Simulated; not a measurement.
An input:

```yaml
crystal:
  lattice:
    - [0.0, 2.3398831156, 2.3398831156]
    - [2.3398831156, 0.0, 2.3398831156]
    - [2.3398831156, 2.3398831156, 0.0]
  atoms:
    - { symbol: Lu, position: [0.0, 0.0, 0.0] }
hamiltonian:
  xc: lda
  pseudopotentials:
    kind: paw
    paw:
      Lu: "pseudopotentials/Lu.paw"
basis:
  ecutwfc: 420
  fft_grid_basis: typed
kpoints:
  mp_grid: { grid: [19, 19, 19], shift: [0, 0, 0] }
magnetization:
  spin_polarized: false
scf:
  occupations: { method: fermi_dirac, width: 0.1 }
```

Output

```
Warning: the record states the generating functional pbe (its physics header spells it `PBE`), which answers neither for hamiltonian.xc's functional nor for the lda family's — results may be inconsistent (PPs are generated against a specific XC)
Engine: dft, aarch64-unknown-linux-gnu
Pseudopotentials: kind: paw
Pseudopotential: Lu, paw, valence charge 25, recommended cutoff 420 eV (normal) 
Functional definition: SPW92
  exchange = slater_x
  correlation = pw_c
Crystal: 1 atoms, lattice volume = 25.622 Å³
Basis set: ecut = 420 eV, 531 PW (Γ)
Bands: 17, of which v1, the nominal top of the filled ones, is band 13 counted from 1 (12 counted from 0)
Symmetry: 48 space group operations
Space group: Fm-3m (ITA 225), of the structure as read, at distance tolerance 2.9e-5 Å
k-points: 220 of 6859
Non-local potential: Lu, projectors of the file, l = 0: 3, l = 1: 2, l = 2: 2, l = 3: 3
PAW form: soft (Blöchl's): semilocal exchange-correlation on the pseudo side does not see the compensation charge
PAW frozen core: Lu, regenerated for the run's functional, and the local potential with it (the file was generated under x = pbe(κ = 0.804, μ = 0.2195149727645171), c = pbe(β = 0.06672455060314922))
PAW one-centre angular grid: Lu, 590 points (default); XC on 64 Gauss nodes
Initial density: superposition of atomic densities (neutral atoms: chi_scale 0, normalization atom), corrected by the library's trained network
Initial wavefunctions: pseudopotential atomic-orbital guess
Functional: x = slater, c = lda
SCF iter   1: F=—  HF=-14492.994607 eV  |F-HF|=—  |Δ(HF+E_count)|=         —  Δρ=4.17e-3  dr2=1.94e-3  ethr=1.77e-3  ⟨swp⟩=5.4  Hψ=21096  notcnv=0
SCF iter   2: F=—  HF=-14492.992265 eV  |F-HF|=—  |Δ(HF+E_count)|=   2.34e-3  Δρ=3.34e-3  dr2=1.54e-3  ethr=7.78e-6  ⟨swp⟩=3.7  Hψ=11898  notcnv=0
SCF iter   3: F=—  HF=-14492.991456 eV  |F-HF|=—  |Δ(HF+E_count)|=   8.09e-4  Δρ=2.14e-3  dr2=6.02e-4  ethr=6.14e-6  ⟨swp⟩=3.4  Hψ=8555  notcnv=0
SCF iter   4: F=—  HF=-14492.991529 eV  |F-HF|=—  |Δ(HF+E_count)|=   7.21e-5  Δρ=6.16e-4  dr2=9.37e-5  ethr=2.41e-6  ⟨swp⟩=2.7  Hψ=6516  notcnv=0
SCF iter   5: F=—  HF=-14492.991504 eV  |F-HF|=—  |Δ(HF+E_count)|=   2.44e-5  Δρ=1.28e-4  dr2=3.61e-6  ethr=3.75e-7  ⟨swp⟩=2.8  Hψ=7633  notcnv=0
SCF iter   6: F=—  HF=-14492.991504 eV  |F-HF|=—  |Δ(HF+E_count)|=   6.53e-7  Δρ=1.63e-5  dr2=6.89e-8  ethr=4.00e-10  ⟨swp⟩=3.7  Hψ=19028  notcnv=0
SCF iter   7: F=—  HF=-14492.991503 eV  |F-HF|=—  |Δ(HF+E_count)|=   4.70e-7  Δρ=1.08e-5  dr2=1.71e-8  ethr=2.76e-10  ⟨swp⟩=4.7  Hψ=12780  notcnv=0
SCF iter   8: F=—  HF=-14492.991503 eV  |F-HF|=—  |Δ(HF+E_count)|=   1.94e-7  Δρ=2.92e-6  dr2=1.03e-9  ethr=6.83e-11  ⟨swp⟩=4.8  Hψ=13829  notcnv=0
SCF iter   9: F=-14492.991503 eV  HF=-14492.991503 eV  |F-HF|=4.55e-11  |Δ(HF+E_count)|=   2.21e-8  Δρ=1.99e-7  dr2=6.36e-12  ethr=4.12e-12  ⟨swp⟩=5.1  Hψ=14808  notcnv=0
SCF 1 converged in 9 iterations: F = -14492.991503 eV  dr2 = 6.36e-12
SCF converged after 9 iterations
Free energy (F): -14492.991503 eV
Harris-Foulkes:  -14492.991503 eV  (|F-HF|=4.55e-11)
Internal energy: -14492.951252 eV  (E = F + TS)
E sigma→0 (E₀):  -14492.971377 eV
Entropy (-TS):   -0.040251 eV (-40.251 meV/atom)
Fermi energy:    15.555326 eV
--- Per-component energies (eV) ---
  E_band       = 45.417886
  E_kinetic    = 421.656287
  E_local      = -6436.296184  (includes V_loc(G=0)·N_el)
  E_nonlocal   = 588.387045
  E_hartree    = 2693.639227
  E_xc         = -216.864561
  E_vxc        = -258.518322  (∫ρ·V_xc dr)
  E_paw        = -7137.158827  (= ΣΔE_a)
  E_vpaw       = 342.910489  (= ΣTr[D̂ρ^β])
  E_aug_tail   = 0.000029  (compensation charges beyond the density's cutoff)
  E_ewald      = -4408.632903
  E_core_change = 2.318635  (= ΣΔE_core)
  E_smearing   = -0.040251  (= −TS)
  E_closure    = -0.000000  (closes the sum)
  Σ components = -14492.991503   (vs F -14492.991503, Δ=0.00e0)
```

The run behind this took 2.9 s on 2 threads of Arm Neoverse V2. The host was shared with other jobs. The program was a development build.
